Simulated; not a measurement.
**Boron, omega (AlB2-type) under BLYP: structure, energy and stiffness**

Aim: take boron in the omega (AlB2-type) structure, relax it, solve it on a dense k-mesh, then scale the cell to 7 volumes from 88 to 112 % of the relaxed one and try a fit of the equation of state. Spin polarisation is left out. The k-meshes are 11×11×15 for the relaxation; 17×17×14 for the dense run; 14×14×12 for the volumes.

Computed with an electronic-structure code (DFT BLYP, plane waves (420 eV) with PAW, scalar-relativistic; the PAW data stem from PBE, with regenerated cores, unless a step says otherwise).

**1. Starting point**

It takes space group P6/mmm (No. 191, hexagonal). Conventional cell: a = 3.333 Å, b = 3.333 Å, c = 2.043 Å, α = 90.00°, β = 90.00°, γ = 120.00°. B (site symmetry 6/mmm) has 14 B at 2.04 to 2.18 Å as nearest neighbours. B (site symmetry -6m2) has 11 B at 1.92 to 2.18 Å as nearest neighbours.

As a file:

```
CELL_PARAMETERS angstrom
3.33335 0.00000 0.00000
-1.66667 2.88676 0.00000
0.00000 0.00000 2.04334
ATOMIC_POSITIONS crystal
B 0.00000 0.00000 0.00000
B 0.33333 0.66667 0.50000
B 0.66667 0.33333 0.50000
```

**2. Relaxation of the cell**

File input.yaml:

```yaml
crystal:
  lattice:
    - [3.333348267, 0.0, 0.0]
    - [-1.6666741335, 2.8867642789, 0.0]
    - [0.0, 0.0, 2.0433424877]
  atoms:
    - { symbol: B, position: [0.0, 0.0, 0.0] }
    - { symbol: B, position: [0.3333333333, 0.6666666667, 0.5] }
    - { symbol: B, position: [0.6666666667, 0.3333333333, 0.5] }
hamiltonian:
  xc: blyp
  pseudopotentials:
    kind: paw
    paw:
      B: "pseudopotentials/B.paw"
basis:
  ecutwfc: 420
  fft_grid_basis: typed
kpoints:
  mp_grid: { grid: [11, 11, 15], shift: [0, 0, 0] }
magnetization:
  spin_polarized: false
scf:
  occupations: { method: fermi_dirac, width: 0.1 }
relax:
  max_steps: 60
  f_tol: 0.01
  cell: {}
```

Standard output:

```text
Warning: RAYON_NUM_THREADS=2 ignored (pool sized by the plan → 2); use --threads N
Engine: dft, aarch64-unknown-linux-gnu
Pseudopotentials: kind: paw
Pseudopotential: B, paw, valence charge 3, recommended cutoff 420 eV (normal), <dir>
Functional definition: BLYP
  parameter beta = 0.0042
  parameter a = 0.04918
  parameter b = 0.132
  parameter c = 0.2533
  parameter d = 0.349
  exchange = b88_x(beta = beta)
  correlation = lyp_c(a = a, b = b, c = c, d = d)
Crystal: 3 atoms, lattice volume = 19.662 Å³
Basis set: ecut = 420 eV, 403 PW (Γ), exchange–correlation on 48×48×30 points (8 copies of the dense FFT grid, shifted against one another)
Bands: 9, of which v1, the nominal top of the filled ones, is band 5 counted from 1 (4 counted from 0)
Symmetry: 24 space group operations
Space group: P6/mmm (ITA 191), of the structure as read, at distance tolerance 2.7e-5 Å
k-points: 128 of 1815
Non-local potential: B, projectors of the file, l = 0: 2, l = 1: 2, l = 2: 1
PAW form: soft (Blöchl's): semilocal exchange-correlation on the pseudo side does not see the compensation charge
PAW frozen core: B, regenerated for the run's functional, and the local potential with it (the file was generated under x = pbe(κ = 0.804, μ = 0.2195149727645171), c = pbe(β = 0.06672455060314922))
PAW one-centre angular grid: B, 110 points (default); XC on 64 Gauss nodes
Initial density: superposition of atomic densities (neutral atoms: chi_scale 0, normalization atom), corrected by the library's trained network
Initial wavefunctions: pseudopotential atomic-orbital guess
Functional: x = b88, c = lyp
SCF iter   1: F=—  HF=-463.108349 eV  |F-HF|=—  |Δ(HF+E_count)|=         —  Δρ=1.35e-2  dr2=2.88e-2  ethr=1.77e-3  ⟨swp⟩=5.0  Hψ=7146  notcnv=0
preconditioner: auto → none  [metal: Δε(μ)=0.019 eV  Ē_g=11.932 eV  σ=0.100 eV  W_gap=0.05  n_scr=6 (ndim 8)  ℏωp=25.1 eV  f_vac=0.000  D(μ)=0.69/eV (n_scr^D=6)  sad-step TF]
SCF iter   2: F=—  HF=-463.103139 eV  |F-HF|=—  |Δ(HF+E_count)|=   5.21e-3  Δρ=8.51e-3  dr2=1.16e-2  ethr=3.20e-4  ⟨swp⟩=1.0  Hψ=2176  notcnv=0
SCF iter   3: F=—  HF=-463.100215 eV  |F-HF|=—  |Δ(HF+E_count)|=   2.92e-3  Δρ=4.09e-4  dr2=1.71e-5  ethr=1.29e-4  ⟨swp⟩=2.1  Hψ=1562  notcnv=0
SCF iter   4: F=—  HF=-463.100241 eV  |F-HF|=—  |Δ(HF+E_count)|=   2.65e-5  Δρ=3.82e-5  dr2=1.23e-7  ethr=1.90e-7  ⟨swp⟩=2.0  Hψ=1731  notcnv=0
iter 5 did not close the SCF: its close was put off for the readings that it lacked (scf_convergence_deferred on its scf_iter line)
SCF iter   5: F=-463.100241 eV  HF=-463.100241 eV  |F-HF|=7.55e-10  |Δ(HF+E_count)|=   1.92e-7  Δρ=6.96e-6  dr2=7.63e-9  ethr=1.37e-9  ⟨swp⟩=2.0  Hψ=1744  notcnv=0
SCF iter   6: F=-463.100241 eV  HF=-463.100241 eV  |F-HF|=3.05e-11  |Δ(HF+E_count)|=   2.21e-9  Δρ=8.45e-7  dr2=7.63e-11  ethr=8.48e-11  ⟨swp⟩=1.2  Hψ=3454  notcnv=0
SCF 1 converged in 6 iterations: F = -463.100241 eV  dr2 = 7.63e-11
relax step   1: F+E_penalty+E_count = -463.10024128 eV  Δ(F+E_penalty+E_count) = +0.000e0 eV  max|allowed force component| = 1.419e-16 eV/Å  Δτ_max = 0.0000 Å  P = -3.665 GPa  Ω = 19.662 Å³  (6 SCF iters, dr2 threshold 1.00e-7 eV, accepted)
Crystal: 3 atoms, lattice volume = 19.491 Å³
Initial density: handed on by an earlier stage of this run
Initial wavefunctions: those handed on with the density
iter 1 solved again at ethr=5.00e-6 eV; its pass at ethr=3.10e-3 eV (dr2=4.50e-4 eV) is discarded
SCF iter   1: F=—  HF=-463.106547 eV  |F-HF|=—  |Δ(HF+E_count)|=         —  Δρ=1.76e-3  dr2=4.62e-4  ethr=5.00e-6  ⟨swp⟩=1.6  Hψ=8650  notcnv=0
preconditioner: auto → none  [metal: Δε(μ)=0.049 eV  Ē_g=12.018 eV  σ=0.100 eV  W_gap=0.12  n_scr=6 (ndim 8)  ℏωp=25.2 eV  f_vac=0.000  D(μ)=0.69/eV (n_scr^D=6)]
SCF iter   2: F=—  HF=-463.106463 eV  |F-HF|=—  |Δ(HF+E_count)|=   8.43e-5  Δρ=8.06e-4  dr2=8.91e-5  ethr=5.00e-6  ⟨swp⟩=1.0  Hψ=1152  notcnv=0
SCF iter   3: F=—  HF=-463.106453 eV  |F-HF|=—  |Δ(HF+E_count)|=   1.06e-5  Δρ=3.37e-5  dr2=1.09e-7  ethr=9.89e-7  ⟨swp⟩=1.0  Hψ=1152  notcnv=0
iter 4 did not close the SCF: its close was put off for the readings that it lacked (scf_convergence_deferred on its scf_iter line)
SCF iter   4: F=-463.106453 eV  HF=-463.106453 eV  |F-HF|=1.57e-9  |Δ(HF+E_count)|=   3.41e-8  Δρ=3.92e-6  dr2=1.06e-9  ethr=1.21e-9  ⟨swp⟩=2.2  Hψ=1736  notcnv=0
iter 5 did not close the SCF: its close was put off for the readings that it lacked (scf_convergence_deferred on its scf_iter line)
SCF iter   5: F=-463.106453 eV  HF=-463.106453 eV  |F-HF|=1.01e-10  |Δ(HF+E_count)|=   1.75e-9  Δρ=8.83e-7  dr2=4.67e-11  ethr=1.18e-11  ⟨swp⟩=2.0  Hψ=1757  notcnv=0
SCF iter   6: F=-463.106453 eV  HF=-463.106453 eV  |F-HF|=0.00e0  |Δ(HF+E_count)|=  1.12e-10  Δρ=4.18e-8  dr2=2.21e-13  ethr=1.00e-12  ⟨swp⟩=1.0  Hψ=3396  notcnv=0
SCF 2 converged in 6 iterations: F = -463.106453 eV  dr2 = 2.21e-13
relax step   2: F+E_penalty+E_count = -463.10645252 eV  Δ(F+E_penalty+E_count) = -6.211e-3 eV  max|allowed force component| = 1.604e-16 eV/Å  Δτ_max = 0.0000 Å  P = -2.011 GPa  Ω = 19.491 Å³  energy of the carried Pulay correction = +4.186e-4 eV  (6 SCF iters, dr2 threshold 3.00e-7 eV, accepted)
Crystal: 3 atoms, lattice volume = 18.846 Å³
Basis set: ecut = 420 eV, 379 PW (Γ), exchange–correlation on 48×48×30 points (8 copies of the dense FFT grid, shifted against one another)
iter 1 solved again at ethr=1.84e-4 eV; its pass at ethr=3.10e-3 eV (dr2=1.65e-2 eV) is discarded
SCF iter   1: F=—  HF=-463.136486 eV  |F-HF|=—  |Δ(HF+E_count)|=         —  Δρ=1.14e-2  dr2=1.66e-2  ethr=1.84e-4  ⟨swp⟩=1.0  Hψ=9692  notcnv=0
preconditioner: auto → none  [metal: Δε(μ)=0.081 eV  Ē_g=12.365 eV  σ=0.100 eV  W_gap=0.20  n_scr=6 (ndim 8)  ℏωp=25.7 eV  f_vac=0.000  D(μ)=0.87/eV (n_scr^D=6)]
SCF iter   2: F=—  HF=-463.134297 eV  |F-HF|=—  |Δ(HF+E_count)|=   2.19e-3  Δρ=5.38e-3  dr2=3.47e-3  ethr=1.84e-4  ⟨swp⟩=1.0  Hψ=1152  notcnv=0
SCF iter   3: F=—  HF=-463.133866 eV  |F-HF|=—  |Δ(HF+E_count)|=   4.32e-4  Δρ=2.29e-4  dr2=6.31e-6  ethr=3.86e-5  ⟨swp⟩=1.0  Hψ=1152  notcnv=0
SCF iter   4: F=—  HF=-463.133869 eV  |F-HF|=—  |Δ(HF+E_count)|=   3.28e-6  Δρ=1.69e-5  dr2=2.15e-8  ethr=7.01e-8  ⟨swp⟩=2.3  Hψ=1695  notcnv=0
iter 5 did not close the SCF: its close was put off for the readings that it lacked (scf_convergence_deferred on its scf_iter line)
SCF iter   5: F=-463.133869 eV  HF=-463.133869 eV  |F-HF|=5.94e-10  |Δ(HF+E_count)|=   2.48e-8  Δρ=3.13e-6  dr2=8.21e-10  ethr=2.39e-10  ⟨swp⟩=2.3  Hψ=1771  notcnv=0
SCF iter   6: F=-463.133869 eV  HF=-463.133869 eV  |F-HF|=7.62e-12  |Δ(HF+E_count)|=  7.46e-10  Δρ=3.40e-7  dr2=2.22e-11  ethr=9.12e-12  ⟨swp⟩=1.0  Hψ=3385  notcnv=0
SCF 3 converged in 6 iterations: F = -463.133869 eV  dr2 = 2.22e-11
relax step   3: F+E_penalty+E_count = -463.13386910 eV  Δ(F+E_penalty+E_count) = -2.742e-2 eV  max|allowed force component| = 2.776e-16 eV/Å  Δτ_max = 0.0000 Å  P = +6.721 GPa  Ω = 18.846 Å³  energy of the carried Pulay correction = +2.097e-3 eV  (6 SCF iters, dr2 threshold 3.00e-7 eV, accepted)
[... from here on, the SCF cycles and remarks between the steps are left out ...]
relax step   4: F+E_penalty+E_count = -463.30670460 eV  Δ(F+E_penalty+E_count) = -1.728e-1 eV  max|allowed force component| = 1.850e-16 eV/Å  Δτ_max = 0.0000 Å  P = +20.236 GPa  Ω = 18.140 Å³  energy of the carried Pulay correction = +4.096e-3 eV  (6 SCF iters, dr2 threshold 3.00e-7 eV, accepted)
relax step   5: F+E_penalty+E_count = -463.58118182 eV  Δ(F+E_penalty+E_count) = -2.745e-1 eV  max|allowed force component| = 7.401e-17 eV/Å  Δτ_max = 0.0000 Å  P = +24.073 GPa  Ω = 18.070 Å³  energy of the carried Pulay correction = +4.474e-3 eV  (6 SCF iters, dr2 threshold 3.00e-7 eV, accepted)
relax step   6: F+E_penalty+E_count = -463.94732287 eV  Δ(F+E_penalty+E_count) = -3.661e-1 eV  max|allowed force component| = 2.220e-16 eV/Å  Δτ_max = 0.0000 Å  P = +25.535 GPa  Ω = 18.070 Å³  energy of the carried Pulay correction = +4.675e-3 eV  (5 SCF iters, dr2 threshold 3.00e-7 eV, accepted)
relax step   7: F+E_penalty+E_count = -464.43955825 eV  Δ(F+E_penalty+E_count) = -4.922e-1 eV  max|allowed force component| = 1.480e-16 eV/Å  Δτ_max = 0.0000 Å  P = +27.233 GPa  Ω = 17.999 Å³  energy of the carried Pulay correction = +5.061e-3 eV  (6 SCF iters, dr2 threshold 3.00e-7 eV, accepted)
relax step   8: F+E_penalty+E_count = -464.85208090 eV  Δ(F+E_penalty+E_count) = -4.125e-1 eV  max|allowed force component| = 4.688e-16 eV/Å  Δτ_max = 0.0000 Å  P = +31.901 GPa  Ω = 17.880 Å³  energy of the carried Pulay correction = +5.575e-3 eV  (6 SCF iters, dr2 threshold 3.00e-7 eV, accepted)
relax step   9: F+E_penalty+E_count = -465.11913053 eV  Δ(F+E_penalty+E_count) = -2.670e-1 eV  max|allowed force component| = 2.097e-16 eV/Å  Δτ_max = 0.0000 Å  P = +19.857 GPa  Ω = 18.724 Å³  energy of the carried Pulay correction = +3.625e-3 eV  (6 SCF iters, dr2 threshold 3.00e-7 eV, accepted)
relax step  10: F+E_penalty+E_count = -465.25672302 eV  Δ(F+E_penalty+E_count) = -1.376e-1 eV  max|allowed force component| = 1.850e-16 eV/Å  Δτ_max = 0.0000 Å  P = +5.492 GPa  Ω = 19.892 Å³  energy of the carried Pulay correction = +9.953e-4 eV  (6 SCF iters, dr2 threshold 3.00e-7 eV, accepted)
relax step  11: F+E_penalty+E_count = -465.27905834 eV  Δ(F+E_penalty+E_count) = -2.234e-2 eV  max|allowed force component| = 2.159e-17 eV/Å  Δτ_max = 0.0000 Å  P = +0.254 GPa  Ω = 20.475 Å³  energy of the carried Pulay correction = -2.178e-4 eV  (6 SCF iters, dr2 threshold 3.00e-7 eV, accepted)
relax step  12: F+E_penalty+E_count = -465.27902953 eV  Δ(F+E_penalty+E_count) = +2.882e-5 eV  max|allowed force component| = 1.850e-16 eV/Å  Δτ_max = 0.0000 Å  P = +0.003 GPa  Ω = 20.502 Å³  energy of the carried Pulay correction = -2.748e-4 eV  (6 SCF iters, dr2 threshold 3.00e-7 eV, accepted)
relax step  13: F+E_penalty+E_count = -465.40635170 eV  Δ(F+E_penalty+E_count) = -1.273e-1 eV  max|allowed force component| = 1.110e-16 eV/Å  Δτ_max = 0.0000 Å  P = +2.935 GPa  Ω = 20.502 Å³  stress off target by 8.85e0 GPa  SCF on the basis re-selected at this cell (its energy is not comparable with the rows above)  (6 SCF iters)
relax step  14: F+E_penalty+E_count = -465.41403342 eV  Δ(F+E_penalty+E_count) = -7.682e-3 eV  max|allowed force component| = 1.419e-16 eV/Å  Δτ_max = 0.0000 Å  P = +0.202 GPa  Ω = 20.877 Å³  energy of the carried Pulay correction = -1.060e-3 eV  (6 SCF iters, dr2 threshold 3.00e-7 eV, accepted)
relax step  15: F+E_penalty+E_count = -465.41402783 eV  Δ(F+E_penalty+E_count) = +5.594e-6 eV  max|allowed force component| = 1.110e-16 eV/Å  Δτ_max = 0.0000 Å  P = +0.043 GPa  Ω = 20.907 Å³  energy of the carried Pulay correction = -1.147e-3 eV  (6 SCF iters, dr2 threshold 3.00e-7 eV, accepted)
relax step  16: F+E_penalty+E_count = -465.41401659 eV  Δ(F+E_penalty+E_count) = +1.124e-5 eV  max|allowed force component| = 7.401e-17 eV/Å  Δτ_max = 0.0000 Å  P = +0.001 GPa  Ω = 20.911 Å³  energy of the carried Pulay correction = -1.159e-3 eV  (7 SCF iters, dr2 threshold 1.10e-8 eV, accepted)
relax step  17: F+E_penalty+E_count = -465.41523628 eV  Δ(F+E_penalty+E_count) = -1.220e-3 eV  max|allowed force component| = 1.110e-16 eV/Å  Δτ_max = 0.0000 Å  P = +0.022 GPa  Ω = 20.911 Å³  stress off target by 5.63e-2 GPa  SCF on the basis re-selected at this cell (its energy is not comparable with the rows above)  (8 SCF iters)
relax step  18: F+E_penalty+E_count = -465.41522841 eV  Δ(F+E_penalty+E_count) = +7.878e-6 eV  max|allowed force component| = 1.295e-16 eV/Å  Δτ_max = 0.0000 Å  P = +0.000 GPa  Ω = 20.914 Å³  energy of the carried Pulay correction = -8.285e-6 eV  (6 SCF iters, dr2 threshold 7.92e-9 eV, accepted)
iter 1 solved again at ethr=1.12e-7 eV; its pass at ethr=3.10e-3 eV (dr2=1.01e-5 eV) is discarded
SCF iter   1: F=—  HF=-465.415255 eV  |F-HF|=—  |Δ(HF+E_count)|=         —  Δρ=9.42e-7  dr2=4.82e-11  ethr=1.12e-7  ⟨swp⟩=3.2  Hψ=10505  notcnv=0
eigensolver tolerance schedule: the retry pair's looser diagonalisation over-reported the residual by 209294.46 of it (diagonalisation noise at an unbounded share of the residual, at the tolerance the schedule requests for it); recorded, not acted on — ethr = c·dr2/N_el stays at c = 1.0e-1
SCF iter   2: F=—  HF=-465.415237 eV  |F-HF|=—  |Δ(HF+E_count)|=   1.78e-5  Δρ=4.15e-7  dr2=1.08e-11  ethr=1.00e-12  ⟨swp⟩=3.3  Hψ=2253  notcnv=0
iter 3 did not close the SCF: its close was put off for the readings that it lacked (scf_convergence_deferred on its scf_iter line)
SCF iter   3: F=-465.415237 eV  HF=-465.415237 eV  |F-HF|=2.31e-11  |Δ(HF+E_count)|=  3.06e-11  Δρ=2.71e-7  dr2=3.79e-12  ethr=1.00e-12  ⟨swp⟩=1.0  Hψ=1152  notcnv=0
iter 4 did not close the SCF: its close was put off for the readings that it lacked (scf_convergence_deferred on its scf_iter line)
SCF iter   4: F=-465.415237 eV  HF=-465.415237 eV  |F-HF|=2.27e-13  |Δ(HF+E_count)|=  2.50e-11  Δρ=2.32e-8  dr2=9.05e-14  ethr=1.00e-12  ⟨swp⟩=1.0  Hψ=1152  notcnv=0
iter 5 did not close the SCF: its close was put off for the readings that it lacked (scf_convergence_deferred on its scf_iter line)
SCF iter   5: F=-465.415237 eV  HF=-465.415237 eV  |F-HF|=5.68e-14  |Δ(HF+E_count)|=  1.14e-13  Δρ=9.91e-9  dr2=1.01e-14  ethr=1.00e-12  ⟨swp⟩=1.0  Hψ=1152  notcnv=0
iter 6 did not close the SCF: its close was put off for the readings that it lacked (scf_convergence_deferred on its scf_iter line)
SCF iter   6: F=-465.415237 eV  HF=-465.415237 eV  |F-HF|=5.68e-14  |Δ(HF+E_count)|=  5.68e-14  Δρ=5.33e-9  dr2=3.39e-15  ethr=1.00e-12  ⟨swp⟩=1.0  Hψ=1152  notcnv=0
SCF iter   7: F=-465.415237 eV  HF=-465.415237 eV  |F-HF|=1.14e-13  |Δ(HF+E_count)|=  1.71e-13  Δρ=2.74e-9  dr2=8.07e-16  ethr=1.00e-12  ⟨swp⟩=2.0  Hψ=3343  notcnv=0
SCF 19 converged in 7 iterations: F = -465.415237 eV  dr2 = 8.07e-16
relax step  19: F+E_penalty+E_count = -465.41523670 eV  Δ(F+E_penalty+E_count) = -8.295e-6 eV  max|allowed force component| = 1.295e-16 eV/Å  Δτ_max = 0.0000 Å  P = +0.000 GPa  Ω = 20.914 Å³  stress off target by 8.74e-4 GPa  SCF on the basis re-selected at this cell (its energy is not comparable with the rows above)  (7 SCF iters)
basis re-selected at this cell: Δ(F+E_penalty+E_count) = -8.295e-6 eV, ΔP = +0.000 GPa vs the last step (what re-selecting the basis moved, of the pressure what is left beyond the Pulay correction that the steps carried, after the strain that the cell walked since its last selection, with what the two solves' SCF thresholds leave and, on support functions, any second-order correction that the steps lacked; it is no measure of the basis error at this ecutwfc). This SCF's stress stands 8.74e-4 GPa from its target on what of the cell is left free (relax.cell.stress_tol is 5.00e-2 GPa) and its largest allowed force component is 1.30e-16 eV/Å (relax.f_tol is 1.00e-2 eV/Å): within both
SCF converged after 7 iterations
Free energy (F): -465.415237 eV
Harris-Foulkes:  -465.415237 eV  (|F-HF|=1.14e-13)
Internal energy: -465.401567 eV  (E = F + TS)
E sigma→0 (E₀):  -465.408402 eV
Entropy (-TS):   -0.013670 eV (-4.557 meV/atom)
Fermi energy:    11.352689 eV
--- Per-component energies (eV) ---
  E_band       = 40.989671
  E_kinetic    = 142.521951
  E_local      = -37.631578  (includes V_loc(G=0)·N_el)
  E_nonlocal   = 37.721192
  E_hartree    = 7.934834
  E_xc         = -92.006622
  E_vxc        = -108.749901  (∫ρ·V_xc dr)
  E_paw        = -239.910291  (= ΣΔE_a)
  E_vpaw       = -8.741653  (= ΣTr[D̂ρ^β])
  E_aug_tail   = -0.000007  (compensation charges beyond the density's cutoff)
  E_ewald      = -284.033337
  E_core_change = 0.002293  (= ΣΔE_core)
  E_smearing   = -0.013670  (= −TS)
  E_closure    = 0.000000  (closes the sum)
  Σ components = -465.415237   (vs F -465.415237, Δ=0.00e0)
--- Forces (eV/Å), atoms counted from 1 ---
  atom   1  B     -0.00000000     0.00000000     0.00000000
  atom   2  B      0.00000000     0.00000000     0.00000000
  atom   3  B      0.00000000    -0.00000000     0.00000000
  max |Σ_I F_I| component: 1.02e-16 eV/Å
--- Stress (GPa, compression-positive) ---
        0.000141      -0.000000       0.000000
       -0.000000       0.000141       0.000000
        0.000000       0.000000       0.000874
  P = ⅓ Tr σ = 0.0004 GPa (0.004 kbar)
--- Relaxed structure (16 steps of the walk, 16 accepted, 3 SCFs on fresh bases) ---
  F+E_penalty+E_count = -465.41523670 eV   max|allowed force component| = 1.295e-16 eV/Å   (the final SCF, on the basis selected at the relaxed cell)
  cell:  # Å, volume = 20.9140 Å³
    - [2.8861125084980435, -9.340717425884545e-34, 0.0]
    - [-1.4430562542490217, 2.4994467505393367, 0.0]
    - [0.0, 0.0, 2.8992179081703657]
  atoms:
    - { symbol: B, position: [-4.858174186737052e-36, -7.551866000557263e-35, 0.0] }
    - { symbol: B, position: [0.3333333333333333, 0.6666666666666666, 0.49999999999999994] }
    - { symbol: B, position: [0.6666666666666666, 0.3333333333333333, 0.49999999999999994] }
```

Run time: 12 s. Hardware: 2 threads of an Arm CPU, shared host; peak memory 0.33 GiB.

Step by step:

| step | energy change (meV/atom) | largest force (eV/Å) | pressure (GPa) | volume (Å³/atom) |
| --- | --- | --- | --- | --- |
| 1 | 0.00 | 0.0000 | -3.66 | 6.554 |
| 2 | -2.07 | 0.0000 | -2.01 | 6.497 |
| 3 | -11.21 | 0.0000 | 6.72 | 6.282 |
| 4 | -68.82 | 0.0000 | 20.24 | 6.047 |
| 5 | -160.31 | 0.0000 | 24.07 | 6.023 |
| 6 | -282.36 | 0.0000 | 25.53 | 6.023 |
| 7 | -446.44 | 0.0000 | 27.23 | 6.000 |
| 8 | -583.95 | 0.0000 | 31.90 | 5.960 |
| 9 | -672.96 | 0.0000 | 19.86 | 6.241 |
| 10 | -718.83 | 0.0000 | 5.49 | 6.631 |
| 11 | -726.27 | 0.0000 | 0.25 | 6.825 |
| 12 | -726.26 | 0.0000 | 0.00 | 6.834 |
| 13 | -768.70 | 0.0000 | 2.94 | 6.834 |
| 14 | -771.26 | 0.0000 | 0.20 | 6.959 |
| 15 | -771.26 | 0.0000 | 0.04 | 6.969 |
| 16 | -771.26 | 0.0000 | 0.00 | 6.970 |
| 17 | -771.67 | 0.0000 | 0.02 | 6.970 |
| 18 | -771.66 | 0.0000 | 0.00 | 6.971 |
| 19 | -771.67 | 0.0000 | 0.00 | 6.971 |

Steps that repeat a cell are solved on a basis chosen anew, so their changes of energy are no gain of the relaxation.

Changes in the cell that was computed:

|  | before | after | change |
| --- | --- | --- | --- |
| a (Å) | 3.333 | 2.886 | -13.4 % |
| b (Å) | 3.333 | 2.886 | -13.4 % |
| c (Å) | 2.043 | 2.899 | +41.9 % |
| volume (Å³/atom) | 6.554 | 6.971 | +6.4 % |
| shortest distance (Å) | 1.925 | 1.666 | -13.4 % |
| space group (spins left aside) | P6/mmm | P6/mmm | same |

**3. Single point on a dense mesh**

File input.yaml:

```yaml
crystal:
  lattice:
    - [2.8861125085, 0.0, 0.0]
    - [-1.4430562542, 2.4994467505, 0.0]
    - [0.0, 0.0, 2.8992179082]
  atoms:
    - { symbol: B, position: [1.0, 1.0, 0.0] }
    - { symbol: B, position: [0.3333333333, 0.6666666667, 0.5] }
    - { symbol: B, position: [0.6666666667, 0.3333333333, 0.5] }
hamiltonian:
  xc: blyp
  pseudopotentials:
    kind: paw
    paw:
      B: "pseudopotentials/B.paw"
basis:
  ecutwfc: 420
  fft_grid_basis: typed
kpoints:
  mp_grid: { grid: [17, 17, 14], shift: [0, 0, 0] }
magnetization:
  spin_polarized: false
scf:
  occupations: { method: fermi_dirac, width: 0.1 }
```

Standard output, shortened:

```text
Warning: RAYON_NUM_THREADS=2 ignored (pool sized by the plan → 2); use --threads N
[...]
Pseudopotentials: kind: paw
Pseudopotential: B, paw, valence charge 3, recommended cutoff 420 eV (normal), <dir>
Functional definition: BLYP
[...]
Crystal: 3 atoms, lattice volume = 20.914 Å³
Basis set: ecut = 420 eV, 405 PW (Γ), exchange–correlation on 40×40×40 points (8 copies of the dense FFT grid, shifted against one another)
Bands: 9, of which v1, the nominal top of the filled ones, is band 5 counted from 1 (4 counted from 0)
Symmetry: 24 space group operations
Space group: P6/mmm (ITA 191), of the structure as read, at distance tolerance 2.8e-5 Å
k-points: 264 of 4046
[...]
SCF iter   1: F=—  HF=-465.424564 eV  |F-HF|=—  |Δ(HF+E_count)|=         —  Δρ=1.56e-2  dr2=4.75e-2  ethr=1.77e-3  ⟨swp⟩=4.7  Hψ=14462  notcnv=0
[...]
SCF iter   6: F=-465.411041 eV  HF=-465.411041 eV  |F-HF|=4.04e-11  |Δ(HF+E_count)|=   4.66e-9  Δρ=6.63e-7  dr2=1.11e-10  ethr=1.01e-10  ⟨swp⟩=1.0  Hψ=7097  notcnv=0
[...]
SCF converged after 6 iterations
Free energy (F): -465.411041 eV
[...]
E sigma→0 (E₀):  -465.403451 eV
Entropy (-TS):   -0.015179 eV (-5.060 meV/atom)
Fermi energy:    11.299814 eV
[...]
```

Wall time 1.3 s (2 threads of an Arm CPU, shared host); peak memory 0.3 GiB.

(Continued in part 2 of 2.)
